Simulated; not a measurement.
Computed with DFT PBE, scalar-relativistic, plane waves, PAW. All cells share a 420 eV cutoff and Γ-centred k meshes spaced at most about 0.3 Å⁻¹ (about 0.25 or finer for metals, 2π included). No spin polarisation.

Temperature and zero-point effects are left out.

Two forms of PdPtS3 were relaxed alike.

A.

```cif
data_structure
_symmetry_space_group_name_H-M 'P6_3/mmc'
_symmetry_Int_Tables_number 194
_cell_length_a 5.7233
_cell_length_b 5.7233
_cell_length_c 6.8738
_cell_angle_alpha 90.000
_cell_angle_beta 90.000
_cell_angle_gamma 120.000
_cell_volume 194.99
loop_
_atom_site_label
_atom_site_type_symbol
_atom_site_symmetry_multiplicity
_atom_site_Wyckoff_symbol
_atom_site_fract_x
_atom_site_fract_y
_atom_site_fract_z
_atom_site_occupancy
Pd1 Pd 2 d 0.66667 0.33333 0.25000 1
Pt1 Pt 2 a 0.00000 0.00000 0.00000 1
S1 S 6 h 0.83197 0.66393 0.75000 1
```

B.

```cif
data_structure
_symmetry_space_group_name_H-M 'P-6m2'
_symmetry_Int_Tables_number 187
_cell_length_a 3.8737
_cell_length_b 3.8737
_cell_length_c 8.6309
_cell_angle_alpha 90.000
_cell_angle_beta 90.000
_cell_angle_gamma 120.000
_cell_volume 112.16
loop_
_atom_site_label
_atom_site_type_symbol
_atom_site_symmetry_multiplicity
_atom_site_Wyckoff_symbol
_atom_site_fract_x
_atom_site_fract_y
_atom_site_fract_z
_atom_site_occupancy
Pd1 Pd 1 b 0.00000 0.00000 0.50000 1
Pt1 Pt 1 c 0.33333 0.66667 0.00000 1
S1 S 2 i 0.66667 0.33333 0.87462 1
S2 S 1 d 0.33333 0.66667 0.50000 1
```

**Question.** Which would you expect to be lower, and how large is the difference?

**Answer.** They are level within the accuracy (1 meV/atom apart, with B the lower in these runs). A has space group P6_3/mmc (No. 194), 19.5 Å³/atom and no gap on its mesh; B has space group P-6m2 (No. 187), 22.4 Å³/atom and no gap. Counting S atoms around Pd and Pt (those within 1.25 times the shortest such distance or 1.15 times the sum of covalent radii), A has Pd 6, Pt 6 and B has Pd 3, Pt 6. B holds S–S pairs (shortest 2.16 Å); in A the shortest S–S distance is 2.84 Å. Even the lower one lies +0.21 eV/atom against the reference forms of the elements (uncorrected), so neither is stable at this level. In A, Pd is surrounded by 6 S at 2.86 Å; around Pt lie 6 S at 2.39 Å; around S lie 2 Pt at 2.39 Å, 4 S at 2.84–2.89 Å and 2 Pd at 2.86 Å. In B, Pd has 3 S at 2.24 Å; Pt has 6 S at 2.48 Å; around S on a site of symmetry 3m lie 1 S at 2.16 Å and 3 Pt at 2.48 Å; 1 more site not described. Both come from invented guesses. The lowest form computed isn't among them: it has space group P-6m2 (No. 187), 23.5 Å³/atom and lies 95 meV/atom below the best shown.

For metals, differences of a few meV/atom aren't resolved. No dispersion correction is applied, so the spacing and binding between layers, chains or molecules are poorly described (P-6m2), and this can change margins and order among such cells. Spin–orbit coupling, which can matter for Pt, is left out. Cells relaxed within their symmetry can be saddle points. Some candidate types were left out of the draw beforehand, so a known form may be missing.
